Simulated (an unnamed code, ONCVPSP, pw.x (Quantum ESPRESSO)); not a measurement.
Equation-of-state test of one ONCV potential (Si (Z = 14))

silicon (Si), optimised norm-conserving Vanderbilt (ONCV), made with ONCVPSP 4.0.1.1 (patched build) (PBE, scalar-relativistic). Core [Ne], reference 3s2 3p2. Waves: 3s: rc 1.75 bohr, ncon 5, nbas 9, qcut 4.2 1/bohr, 2 projectors, debl 2.2 Ha; 3p: rc 2.30 bohr, ncon 4, nbas 7, qcut 3.3 1/bohr, 1 projector. Local part: polynomial inside 1.20 bohr (lpopt 5, dvloc0 0 Ha). Core correction: Teter function, fcfact 6, rcfact 1.7.

Atomic tests: cutoffs needed: 7.7 Ha and 14 Ha (the cutoffs (Ha) at which the residual kinetic energy of the hardest occupied pseudo-wave falls to 1 and 0.1 mHa per electron); ghost test: no bound ghost flagged; GHOST(+) flagged for s at 122.2 eV; largest excitation error: -362 meV (all-electron minus pseudo) for 3s1 3p0, out of 4 test configurations.

Crystal test: fcc Si in pw.x 7.5, no spin, 15³ k-points, Fermi–Dirac smearing 0.01 Ry, cutoffs 50/200 Ry. The lattice is a test structure that the element need not adopt, and mesh and smearing are coarse.

pw.x input:

```
&control
  calculation='scf', prefix='x', pseudo_dir='./', outdir='./tmp', tstress=.true., disk_io='none'
/
&system
  ibrav=0, nat=1, ntyp=1, ecutwfc=50, ecutrho=200, nbnd=9,
  occupations='smearing', smearing='fd', degauss=0.01
/
&electrons
  conv_thr=1e-09, mixing_beta=0.4, electron_maxstep=70
/
ATOMIC_SPECIES
Si 1.0 Si.UPF
CELL_PARAMETERS angstrom
  0.00000000 1.93209559 1.93209559
  1.93209559 0.00000000 1.93209559
  1.93209559 1.93209559 0.00000000
ATOMIC_POSITIONS crystal
Si 0.0000 0.0000 0.0000
K_POINTS automatic
15 15 15 0 0 0
```

```bash
pw.x < Si.scf.in > Si.scf.out
```

Problem. How does the run end?

Solution. It converges; the pressure is -1.24 GPa against 0.32 GPa from all-electron LAPW. This is a poor potential for the solid. The log shows:

```
     using ibrav=0 with symmetry is DISCOURAGED, use correct ibrav instead
     lattice parameter (alat)  =       5.1635  a.u.
     unit-cell volume          =      97.3447 (a.u.)^3
     number of electrons       =         4.00
     number of Kohn-Sham states=            9
     kinetic-energy cutoff     =      50.0000  Ry
     charge density cutoff     =     200.0000  Ry
     scf convergence threshold =      1.0E-09
     Exchange-correlation= PBE
     number of k points=   120  Fermi-Dirac smearing, width (Ry)=  0.0100
     iteration #  1     ecut=    50.00 Ry     beta= 0.40
     total energy              =      -9.90989292 Ry
     estimated scf accuracy    <       0.00523910 Ry
     iteration #  2     ecut=    50.00 Ry     beta= 0.40
     total energy              =      -9.90924834 Ry
     estimated scf accuracy    <       0.00155072 Ry
     iteration #  3     ecut=    50.00 Ry     beta= 0.40
     total energy              =      -9.90934739 Ry
     estimated scf accuracy    <       0.00000603 Ry
     iteration #  4     ecut=    50.00 Ry     beta= 0.40
     total energy              =      -9.90935034 Ry
     estimated scf accuracy    <       0.00000006 Ry
     iteration #  5     ecut=    50.00 Ry     beta= 0.40
     total energy              =      -9.90935037 Ry
     estimated scf accuracy    <          2.2E-09 Ry
     iteration #  6     ecut=    50.00 Ry     beta= 0.40
     the Fermi energy is    10.8008 ev
!    total energy              =      -9.90935037 Ry
     estimated scf accuracy    <          1.1E-10 Ry
     smearing contrib. (-TS)   =      -0.00199872 Ry
     The total energy is F=E-TS. E is the sum of the following terms:
     one-electron contribution =       4.95893806 Ry
     hartree contribution      =       0.02934592 Ry
     xc contribution           =      -4.84973705 Ry
     ewald contribution        =     -10.04589857 Ry
     convergence has been achieved in   6 iterations
          total   stress  (Ry/bohr**3)                   (kbar)     P=      -12.39
     Message from routine punch:
     Nothing written, as per user request (disk_io='none')
```

Timing: one of the runs behind this, made with ONCVPSP, took 3.2 s (wall time) on one thread of Arm Neoverse N1. Command: `oncvpsp.x < Si.dat > Si.out`. The machine was shared with other jobs.
